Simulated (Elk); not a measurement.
# HoN (Pm-3m) in Elk: a series of runs

The runs below take HoN through bands dos, with LDA, PBEsol.

Program: Elk 11.2.3 (patched build). These are calculated values, not measurements. Logs are shortened: lines on timing, memory, paths and dates and some standing lists are left out, and cuts for length are marked.

## 1. The structure

Symmetry: Pm-3m, No. 221, cubic system. The conventional cell has a = 2.949 Å, b = 2.949 Å, c = 2.949 Å, α = 90.00°, β = 90.00°, γ = 90.00°. Around Ho (site symmetry m-3m) lie 8 N at 2.55 Å. N (site symmetry m-3m) is surrounded by 8 Ho at 2.55 Å.

The cell comes from a database or a generator and needn't be the stable form of this composition.

## 2. Bands dos, LDA, collinear spin, ferromagnetic start

The input, elk.in:

```
tasks
  0
  21
  10

xctype
  3

rgkmax
  8.0

gmaxvr
  14.0

lmaxapw
  9

lmaxo
  8

nrmtscf
  1.5

nempty
  12

epspot
  1e-06

epsengy
  1e-05

maxscl
  120

stype
  3

swidth
  0.001837466

spinpol
  .true.

reducebf
  0.5

wplot
  200 100 1
  -0.6 0.5

plot1d
  6 80
  0.0 0.0 0.0
  0.0 0.5 0.0
  0.5 0.5 0.0
  0.0 0.0 0.0
  0.5 0.5 0.5
  0.0 0.5 0.0

sppath
  './'

avec
  5.57320782006 0.00000000000 0.00000000000
  0.00000000000 5.57320782006 0.00000000000
  0.00000000000 0.00000000000 5.57320782006

atoms
  2
  'Ho.in'
  1
  0.0000000000 0.0000000000 0.0000000000   0.000 0.000 4.000
  'N.in'
  1
  0.5000000000 0.5000000000 0.5000000000   0.000 0.000 0.000

ngridk
  7 7 7
```

The input, Ho.in:

```
 'Ho'                                       : spsymb
 'holmium'                                  : spname
  -67.0000                                  : spzn
   300649.5814                              : spmass
  0.244339E-06    2.6100    51.3086    700    : rminsp, rmt, rmaxsp, nrmt
  20                                        : nstsp
   1   0   1   2.00000  T                   : nsp, lsp, ksp, occsp, spcore
   2   0   1   2.00000  T
   2   1   1   2.00000  T
   2   1   2   4.00000  T
   3   0   1   2.00000  T
   3   1   1   2.00000  T
   3   1   2   4.00000  T
   3   2   2   4.00000  T
   3   2   3   6.00000  T
   4   0   1   2.00000  T
   4   1   1   2.00000  T
   4   1   2   4.00000  T
   4   2   2   4.00000  T
   4   2   3   6.00000  T
   4   3   3   6.00000  F
   4   3   4   5.00000  F
   5   0   1   2.00000  F
   5   1   1   2.00000  F
   5   1   2   4.00000  F
   6   0   1   2.00000  F
   1                                        : apword
    0.1500   0  F                           : apwe0, apwdm, apwve
   0                                        : nlx
   7                                        : nlorb
   0   2                                    : lorbl, lorbord
    0.1500   0  F                           : lorbe0, lorbdm, lorbve
    0.1500   1  F
   1   2                                    : lorbl, lorbord
    0.1500   0  F                           : lorbe0, lorbdm, lorbve
    0.1500   1  F
   2   2                                    : lorbl, lorbord
    0.1500   0  F                           : lorbe0, lorbdm, lorbve
    0.1500   1  F
   3   2                                    : lorbl, lorbord
    0.1500   0  F                           : lorbe0, lorbdm, lorbve
    0.1500   1  F
   3   2                                    : lorbl, lorbord
    0.1500   0  F                           : lorbe0, lorbdm, lorbve
   -0.1044   0  T
   0   2                                    : lorbl, lorbord
    0.1500   0  F                           : lorbe0, lorbdm, lorbve
   -1.8527   0  T
   1   2                                    : lorbl, lorbord
    0.1500   0  F                           : lorbe0, lorbdm, lorbve
   -0.9014   0  T
```

The input, N.in:

```
 'N'                                        : spsymb
 'nitrogen'                                 : spname
  -7.00000                                  : spzn
   25532.65216                              : spmass
  0.755929E-06    1.6800    34.9411    300    : rminsp, rmt, rmaxsp, nrmt
   4                                        : nstsp
   1   0   1   2.00000  T                   : nsp, lsp, ksp, occsp, spcore
   2   0   1   2.00000  F
   2   1   1   1.00000  F
   2   1   2   2.00000  F
   1                                        : apword
    0.1500   0  F                           : apwe0, apwdm, apwve
   0                                        : nlx
   3                                        : nlorb
   0   2                                    : lorbl, lorbord
    0.1500   0  F                           : lorbe0, lorbdm, lorbve
    0.1500   1  F
   1   2                                    : lorbl, lorbord
    0.1500   0  F                           : lorbe0, lorbdm, lorbve
    0.1500   1  F
   0   2                                    : lorbl, lorbord
    0.1500   0  F                           : lorbe0, lorbdm, lorbve
   -0.6770   0  T
```

Potentials or basis: APW+lo.

Launch:

```bash
OMP_NUM_THREADS=2 elk
```

INFO.OUT:

```text
┌─────────────────────────┐
│ Elk code version 11.2.3 │
└─────────────────────────┘

All units are atomic (Hartree, Bohr, etc.)

┌─────────────────────────────────────────────────┐
│ Ground-state run starting from atomic densities │
└─────────────────────────────────────────────────┘

Lattice vectors :
   5.573207820       0.000000000       0.000000000
   0.000000000       5.573207820       0.000000000
   0.000000000       0.000000000       5.573207820

Reciprocal lattice vectors :
   1.127391174       0.000000000       0.000000000
   0.000000000       1.127391174       0.000000000
   0.000000000       0.000000000       1.127391174

Unit cell volume      :    173.1074319
Brillouin zone volume :    1.432926425

Muffin-tin inner radius fraction :   0.1000000000E-01

Nuclei treated as point charges

Species : 1 (Ho)
 parameters loaded from : Ho.in
 name : holmium
 nuclear charge    :   -67.00000000
 electronic charge :    67.00000000
 atomic mass :    300649.5814
 muffin-tin radius :    2.610000000
 number of radial points in muffin-tin :   1049
 inner part over the whole radius :   0.9987285834E-02
 number on inner part of muffin-tin    :    758
 approximate nuclear radius :   0.9754464560E-04
 number of mesh points to nuclear radius :    405
 atomic positions (lattice), magnetic fields (Cartesian) :
  1 :   0.00000000  0.00000000  0.00000000    0.00000000  0.00000000  4.00000000

Species : 2 (N)
 parameters loaded from : N.in
 name : nitrogen
 nuclear charge    :   -7.000000000
 electronic charge :    7.000000000
 atomic mass :    25532.65216
 muffin-tin radius :    1.680000000
 number of radial points in muffin-tin :    449
 inner part over the whole radius :   0.9788312409E-02
 number on inner part of muffin-tin    :    311
 approximate nuclear radius :   0.4939692610E-04
 number of mesh points to nuclear radius :    138
 atomic positions (lattice), magnetic fields (Cartesian) :
  1 :   0.50000000  0.50000000  0.50000000    0.00000000  0.00000000  0.00000000

Total number of atoms per unit cell :    2
Total muffin-tin volume :    94.33663641
 ratio of muffin-tin to unit cell volume :   0.5449600597

Spin treatment :
 spin-polarised
 global magnetic field (Cartesian) :    0.000000000       0.000000000       0.000000000
 collinear magnetisation in z-direction

Number of Bravais lattice symmetries :   48
Number of crystal symmetries         :   48
Crystal has inversion symmetry
Real symmetric eigensolver will be used

k-point grid :      7     7     7
k-point offset :    0.000000000       0.000000000       0.000000000
k-point set is reduced with full crystal symmetry group
Total number of k-points :       20

Muffin-tin radius times maximum |G+k| :    8.000000000
 using average radius
Maximum |G+k| for APW functions       :    3.729603730
Maximum (1/2)|G+k|²                   :    6.954971990
Maximum |G| for potential and density :    14.00000000
Constant for pseudocharge density :    9
 order of it for each species :   16  16
 order of it for pair densities of each species (exact exchange by exxq0 0: 18) :   16   7
Radial integration step length :    1

G-vector grid sizes :     25    25    25
Number of G-vectors :     8121

Maximum angular momentum used for
 APW functions            :    9
 outer part of muffin-tin :    8
 inner part of muffin-tin :    2

Total nuclear charge    :   -74.00000000
Total core charge       :    48.00000000
Total valence charge    :    26.00000000
Total excess charge     :    0.000000000
Total electronic charge :    74.00000000

Effective Wigner radius, rₛ :   0.8235028910

Number of empty states         :     24
Total number of valence states :     76
Total number of core states    :     48

Third-order local-orbitals added for an l without core states : T
Total number of local-orbitals :     42

Exchange-correlation functional :      3     0     0
 Perdew-Wang/Ceperley-Alder, Phys. Rev. B 45, 13244 (1992)
 gradient requirement :    0
 local density approximation (LDA)

Smearing type :    3
[... 16 lines left out ...]

Energies :
 Fermi                       :     0.44209017973543
 sum of occupied eigenvalues :     -7759.7649097319
 electron kinetic            :      13857.671287789
 core electron kinetic       :      13607.480120947
 Coulomb                     :     -26261.841603523
 Coulomb potential           :     -21454.385513335
 nuclear-nuclear             :     -1222.6236875869
 electron-nuclear            :     -28648.912463668
 Madelung                    :     -15534.648846856
 xc potential                :     -162.34504085125
 xc effective B-field        :    -0.65807933303225
 external B-field            :      0.0000000000000
 exchange                    :     -258.39708952918
 correlation                 :     -7.1171743857672
 electron entropic           :    -0.54503053799484E-03
 total energy                :     -12669.685124680
 (external B-field energy excluded from total)

Density of states at Fermi energy :    46.07743649
 (states/Hartree/unit cell)

Estimated indirect band gap :   0.1510157822E-02
 from k-point 13 to k-point 4
Estimated direct band gap   :   0.5578558423E-02
 at k-point 13

Charges :
 core                        :    48.00000000
 valence                     :    26.00000000
 interstitial                :    3.555454014
 muffin-tins (core leakage)
  species : 1 (Ho)
   atom 1                    :    63.15440007     (  0.1437581745E-04)
  species : 2 (N)
   atom 1                    :    7.290145919     ( -0.1967219205E-06)
 total in muffin-tins        :    70.44454599
 total calculated charge     :    74.00003372
 total charge                :    74.00000000
 error                       :   0.3371629781E-04

Moments :
 interstitial                :  -0.1844643653
 muffin-tins
  species : 1 (Ho)
   atom 1                    :   -7.174461687
  species : 2 (N)
   atom 1                    :  -0.3199120260E-01
 total in muffin-tins        :   -7.206452890
 total moment                :   -7.390917255

┌─────────────────┐
│ Loop number : 2 │
└─────────────────┘

Energies :
 Fermi                       :     0.43659529437255
 sum of occupied eigenvalues :     -7761.4380150017
 electron kinetic            :      13860.809333699
 core electron kinetic       :      13606.512985962
 Coulomb                     :     -26267.225321912
 Coulomb potential           :     -21448.928628636
 nuclear-nuclear             :     -1222.6236875869
 electron-nuclear            :     -28665.118068795
 Madelung                    :     -15542.761007593
 xc potential                :     -172.64976647102
 xc effective B-field        :    -0.63685598808927
 external B-field            :      0.0000000000000
 exchange                    :     -258.65899180655
 correlation                 :     -7.1245668788064
 electron entropic           :    -0.77517926819623E-03
 total energy                :     -12672.200322077
 (external B-field energy excluded from total)

Density of states at Fermi energy :    68.54759198
 (states/Hartree/unit cell)

Estimated indirect band gap :   0.2616195711E-02
 from k-point 17 to k-point 18
Estimated direct band gap   :   0.4857662673E-02
 at k-point 17

Charges :
 core                        :    48.00000000
 valence                     :    26.00000000
 interstitial                :    3.521055297
 muffin-tins (core leakage)
  species : 1 (Ho)
   atom 1                    :    63.25404933     (  0.1393415932E-04)
  species : 2 (N)
   atom 1                    :    7.224895369     ( -0.1947467636E-06)
 total in muffin-tins        :    70.47894470
 total calculated charge     :    74.00001627
 total charge                :    74.00000000
 error                       :   0.1626828035E-04

Moments :
 interstitial                :  -0.1433356033
 muffin-tins
  species : 1 (Ho)
   atom 1                    :   -6.999155913
  species : 2 (N)
   atom 1                    :  -0.2033016033E-01
 total in muffin-tins        :   -7.019486074
 total moment                :   -7.162821677

RMS change in Kohn-Sham potential (target) :    1.785046586     (  0.1000000000E-05)
Absolute change in total energy (target)   :    2.515197397     (  0.1000000000E-04)

[... 23 loops left out; their totals and residuals stand in TOTENERGY.OUT and RMSDVS.OUT ...]

┌──────────────────┐
│ Loop number : 26 │
└──────────────────┘

Energies :
 Fermi                       :     0.39366725272042
 sum of occupied eigenvalues :     -7761.9627563989
 electron kinetic            :      13937.513361702
 core electron kinetic       :      13609.963571183
 Coulomb                     :     -26342.196350655
 Coulomb potential           :     -21340.901831103
 nuclear-nuclear             :     -1222.6236875869
 electron-nuclear            :     -28922.927822382
 Madelung                    :     -15671.745435103
 xc potential                :     -358.36794880446
 xc effective B-field        :    -0.20633816265765
 external B-field            :      0.0000000000000
 exchange                    :     -262.99688859383
 correlation                 :     -7.2497639349934
 electron entropic           :    -0.21110947543438E-02
 total energy                :     -12674.931752577
 (external B-field energy excluded from total)

Density of states at Fermi energy :    170.1799171
 (states/Hartree/unit cell)

Estimated indirect band gap :   0.7068420104E-03
 from k-point 1 to k-point 2
Estimated direct band gap   :   0.8116810694E-03
 at k-point 1

Charges :
 core                        :    48.00000000
 valence                     :    26.00000000
 interstitial                :    2.827884467
 muffin-tins (core leakage)
  species : 1 (Ho)
   atom 1                    :    65.11660948     (  0.1116304330E-04)
  species : 2 (N)
   atom 1                    :    6.055506050     ( -0.1887999903E-06)
 total in muffin-tins        :    71.17211553
 total calculated charge     :    74.00000273
 total charge                :    74.00000000
 error                       :   0.2731446926E-05

Moments :
 interstitial                :   0.5376047728E-01
 muffin-tins
  species : 1 (Ho)
   atom 1                    :    3.667078638
  species : 2 (N)
   atom 1                    :   0.2411044825
 total in muffin-tins        :    3.908183120
 total moment                :    3.961943598

RMS change in Kohn-Sham potential (target) :   0.7783003940E-07 (  0.1000000000E-05)
Absolute change in total energy (target)   :   0.1217331373E-05 (  0.1000000000E-04)

Convergence targets achieved

┌──────────────────┐
│ Loop number : 27 │
└──────────────────┘

Energies :
 Fermi                       :     0.39366721834327
 sum of occupied eigenvalues :     -7761.9627574084
 electron kinetic            :      13937.513361052
 core electron kinetic       :      13609.963571644
 Coulomb                     :     -26342.196349564
 Coulomb potential           :     -21340.901834555
 nuclear-nuclear             :     -1222.6236875869
 electron-nuclear            :     -28922.927816760
 Madelung                    :     -15671.745432287
 xc potential                :     -358.36794572773
 xc effective B-field        :    -0.20633818176507
 external B-field            :      0.0000000000000
 exchange                    :     -262.99688851565
 correlation                 :     -7.2497639329603
 electron entropic           :    -0.21110960451813E-02
 total energy                :     -12674.931752057
 (external B-field energy excluded from total)

Density of states at Fermi energy :    170.1800359
 (states/Hartree/unit cell)

Estimated indirect band gap :   0.7068432432E-03
 from k-point 1 to k-point 2
Estimated direct band gap   :   0.8116815985E-03
 at k-point 1

Charges :
 core                        :    48.00000000
 valence                     :    26.00000000
 interstitial                :    2.827884475
 muffin-tins (core leakage)
  species : 1 (Ho)
   atom 1                    :    65.11660939     (  0.1116304023E-04)
  species : 2 (N)
   atom 1                    :    6.055506138     ( -0.1888004033E-06)
 total in muffin-tins        :    71.17211553
 total calculated charge     :    74.00000273
 total charge                :    74.00000000
 error                       :   0.2731454529E-05

Moments :
 interstitial                :   0.5376026216E-01
 muffin-tins
  species : 1 (Ho)
   atom 1                    :    3.667078435
  species : 2 (N)
   atom 1                    :   0.2411044276
 total in muffin-tins        :    3.908182863
 total moment                :    3.961943125

┌──────────────────────────────┐
│ Self-consistent loop stopped │
└──────────────────────────────┘

Wrote STATE.OUT
```

Run time: 88 s. Hardware: 2 threads of Arm Neoverse V2, shared host; peak memory 0.26 GiB.

Results:

```
Free energy                          : -344902.4635 eV
Band gap along the path              : none (metal or under the smearing width)
Net moment                           : 3.96 μB per cell
Site moments                         : Ho +3.67; N +0.24 μB
Density of states at the Fermi level : 6.25 states/eV per cell
```

Levels at the corners of the path, in eV from the Fermi level:
Spin up:
```csv
point,band 12,band 13,band 14,band 15,band 16,band 17,band 18,band 19
Γ,-2.67,-0.34,-0.34,0.06,0.06,0.06,4.78,8.61
X,-2.37,-2.36,-1.52,-1.52,0.94,6.93,8.49,8.49
M,-2.30,-1.87,-1.86,0.40,1.00,3.81,5.07,5.07
Γ,-2.67,-0.34,-0.34,0.06,0.06,0.06,4.78,8.61
R,-2.67,-2.54,-2.53,-2.52,8.64,8.64,8.64,12.06
X,-2.37,-2.36,-1.52,-1.52,0.94,6.93,8.49,8.49
```
Spin down:
```csv
point,band 9,band 10,band 11,band 12,band 13,band 14
Γ,-0.15,-0.07,-0.07,0.00,0.02,0.03
X,-0.28,-0.23,-0.22,-0.05,-0.03,0.21
M,-0.16,-0.15,0.11,0.28,0.33,0.36
Γ,-0.15,-0.07,-0.07,0.00,0.02,0.03
R,-0.17,-0.16,-0.15,-0.09,0.23,0.25
X,-0.28,-0.23,-0.22,-0.05,-0.03,0.21
```

States per cell in windows of 0.5 eV (zero at the Fermi level; states under -8 eV left out):
```tsv
from (eV)	up	down	Ho1_f_up	Ho1_f_down	Ho1_d_up	Ho1_d_down	N2_p_up	N2_p_down
-8.0	0.00	0.00	0.00	0.00	0.00	0.00	0.00	0.00
-7.5	0.00	0.00	0.00	0.00	0.00	0.00	0.00	0.00
-7.0	0.00	0.00	0.00	0.00	0.00	0.00	0.00	0.00
-6.5	0.00	0.00	0.00	0.00	0.00	0.00	0.00	0.00
-6.0	0.00	0.00	0.00	0.00	0.00	0.00	0.00	0.00
-5.5	0.01	0.00	0.00	0.00	0.00	0.00	0.00	0.00
-5.0	0.17	0.05	0.01	0.00	0.02	0.01	0.06	0.02
-4.5	0.44	0.14	0.08	0.00	0.05	0.02	0.14	0.05
-4.0	0.74	0.31	0.29	0.01	0.05	0.04	0.18	0.12
-3.5	2.38	0.61	2.09	0.03	0.02	0.06	0.13	0.24
-3.0	3.14	0.27	2.89	0.02	0.03	0.03	0.12	0.11
-2.5	1.55	0.32	1.29	0.04	0.03	0.03	0.12	0.13
-2.0	0.58	0.48	0.17	0.09	0.05	0.04	0.20	0.20
-1.5	0.36	0.66	0.06	0.21	0.03	0.04	0.17	0.26
-1.0	0.50	0.17	0.06	0.06	0.04	0.01	0.26	0.06
-0.5	0.14	3.59	0.02	3.41	0.01	0.06	0.08	0.02
0.0	0.02	3.08	0.00	2.79	0.01	0.04	0.00	0.15
0.5	0.04	0.32	0.00	0.20	0.03	0.01	0.00	0.07
1.0	0.15	0.10	0.00	0.02	0.09	0.04	0.01	0.01
1.5	0.21	0.14	0.00	0.01	0.13	0.08	0.01	0.01
2.0	0.21	0.22	0.00	0.01	0.13	0.12	0.01	0.01
2.5	0.16	0.25	0.00	0.01	0.09	0.14	0.01	0.01
3.0	0.08	0.10	0.00	0.01	0.04	0.05	0.01	0.01
3.5	0.07	0.08	0.00	0.00	0.04	0.04	0.01	0.01
4.0	0.12	0.10	0.00	0.01	0.07	0.05	0.01	0.01
4.5	0.23	0.10	0.00	0.00	0.13	0.05	0.01	0.01
5.0	0.41	0.21	0.01	0.01	0.24	0.12	0.02	0.01
5.5	0.63	0.51	0.01	0.01	0.37	0.29	0.04	0.03
6.0	0.44	0.50	0.01	0.01	0.22	0.29	0.04	0.03
6.5	0.25	0.45	0.00	0.01	0.14	0.23	0.04	0.04
7.0	0.38	0.32	0.00	0.00	0.22	0.17	0.07	0.05
7.5	0.53	0.26	0.01	0.00	0.33	0.15	0.10	0.05
```

Caveat: no other magnetic states were tried; the magnetic or orbital state may not be the lowest; spin-orbit coupling is left out, which moves the levels of the heavy elements; without U or exact exchange the f levels are misplaced, which can close gaps and shift moments and volumes.

(Continued in part 2 of 2.)
